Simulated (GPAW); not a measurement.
C:

```xyz
3
Lattice="2.6197 0.0000 0.0000 0.0000 2.6197 0.0000 0.0000 0.0000 2.6197" Properties=species:S:1:pos:R:3 pbc="T T T"
C     0.0000    1.3099    1.3099
C     1.3099    0.0000    1.3099
C     1.3099    1.3099    0.0000
```

The cell was built by a generator and needn't be a form met in nature.

| Quantity | Value |
| --- | --- |
| Program | GPAW 26.7.0 |
| Task | relaxation of cell and atoms |
| Functional | RPBE |
| Potentials or basis | the program's PAW data sets (release 1.2.1) made for this functional |
| Cutoff | 800 eV |
| Basis | pw |
| k mesh | 10 × 10 × 10 |
| Occupations | fermi-dirac, width 0.05 eV |
| Spin | no spin polarisation |

At the start: pressure 7.2 GPa; volume 5.99 Å³/atom.

Question: How do energy, volume and symmetry change on relaxing?

Answer: Over 4 steps the energy falls by 6.6 meV/atom and the volume is 6.24 Å³/atom (+4.1 %); space group Pm-3m (No. 221, to 0.05 Å).

The path:
```csv
step,energy change (eV),largest force (eV/Å),pressure (GPa),volume (Å³)
1,0.0000,0.0000,7.22,17.98
2,-0.0035,0.0000,6.42,18.05
3,-0.0193,0.0000,0.71,18.64
4,-0.0198,0.0000,0.00,18.71
```

Final structure:
```
CELL_PARAMETERS angstrom
2.65489 0.00000 0.00000
0.00000 2.65489 0.00000
0.00000 0.00000 2.65489
ATOMIC_POSITIONS crystal
C 0.00000 0.50000 0.50000
C 0.50000 0.00000 0.50000
C 0.50000 0.50000 0.00000
```

Caveat: the real-space grid changes only in steps as the cell moves.

The RPBE cell relaxation behind this (3 atoms in its input) needed 43 s of wall time on one thread of Arm Neoverse V2. The host was shared with other jobs, which can slow a run.
